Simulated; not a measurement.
AlBP2 as one 8-atom ordering (P-4m2) on the zincblende lattice, relaxed with r2SCAN. The symmetry is P-4m2 (No. 115, tetragonal); conventional cell a = 3.496 Å, c = 10.359 Å, 15.82 Å³ an atom. B is surrounded by 4 P at 2.06 Å; P is surrounded by 4 B at 2.06 Å; P is surrounded by 2 B at 2.06 Å and 2 Al at 2.31 Å; Al is surrounded by 4 P at 2.29–2.31 Å; P is surrounded by 4 Al at 2.29 Å.

```
B P Al
1.0
     3.49563    0.00000    0.00000
     0.00000    3.49563    0.00000
     0.00000    0.00000   10.35880
B P Al
2 4 2
Direct
  0.50000 0.00000 0.89474
  0.00000 0.50000 0.10526
  0.50000 0.50000 0.00000
  0.00000 0.00000 0.21011
  0.50000 0.50000 0.50000
  0.00000 0.00000 0.78989
  0.50000 0.00000 0.35650
  0.00000 0.50000 0.64350
```

4 runs of a plane-wave code on this cell differ in the functional (and in the settings that go with it). Levels are in eV from each run's valence top; v1 is the last filled band, c1 the first empty one.

Run A, mean stress +1.2 GPa (compression positive):
```tsv
point	v4	v3	v2	v1	c1	c2
Γ	-1.46	-0.53	0.00	0.00	0.61	0.82
X	-1.79	-1.77	-0.60	-0.56	1.69	1.81
M	-3.49	-3.47	-3.39	-3.39	0.69	0.98
Z	-1.22	-1.22	-0.26	-0.26	0.66	0.76
```

Run B, mean stress -0.5 GPa (compression positive):
```tsv
point	v4	v3	v2	v1	c1	c2
Γ	-1.61	-0.50	0.00	0.00	1.36	1.58
X	-1.91	-1.87	-0.68	-0.63	2.52	2.65
M	-3.78	-3.74	-3.70	-3.70	1.34	1.67
Z	-1.34	-1.34	-0.27	-0.27	1.43	1.51
```

Run C, mean stress -0.6 GPa (compression positive):
```tsv
point	v4	v3	v2	v1	c1	c2
Γ	-1.64	-0.48	0.00	0.00	2.07	2.29
X	-1.91	-1.88	-0.70	-0.65	3.23	3.36
M	-3.80	-3.77	-3.73	-3.73	2.03	2.37
Z	-1.36	-1.36	-0.28	-0.28	2.14	2.22
```

Run D, mean stress 0.0 GPa (compression positive):
```tsv
point	v4	v3	v2	v1	c1	c2
Γ	-1.54	-0.53	0.00	0.00	0.84	1.01
X	-1.87	-1.84	-0.64	-0.61	1.98	2.13
M	-3.66	-3.65	-3.57	-3.57	0.96	1.26
Z	-1.29	-1.29	-0.27	-0.27	0.89	0.96
```

Problem. Match the runs to PBE, r2SCAN, HSE06, PBE0.

Solution. A is PBE, B is HSE06, C is PBE0, D is r2SCAN. In order of the gap: PBE 0.61, r2SCAN 0.84, HSE06 1.34, PBE0 2.03 eV.

Spin-unpolarised throughout. Whether this structure exists isn't addressed.

The program warns that its thresholds are loose for a hybrid's stress.

The meshes of the hybrids are coarse, so their gaps aren't converged to the digits shown.

Wall time of the runs with 8 atoms in the input: PBE band structure, 8 s; r2SCAN single point, 11 s; r2SCAN relaxation, 14 s; PBE relaxation, 25 s; PBE0 single point, 41 s; HSE06 single point, 41 s. They ran on 4 threads of Arm Neoverse V1. Launch command: `dft run input.yaml --threads 4 --pin off --max-ram 6451MiB --backend cpu --events-out ev --progress --plain --runs-dir out`. Each time covers all that its run computed. The hosts were shared, so the times are rough. The program was a development build.
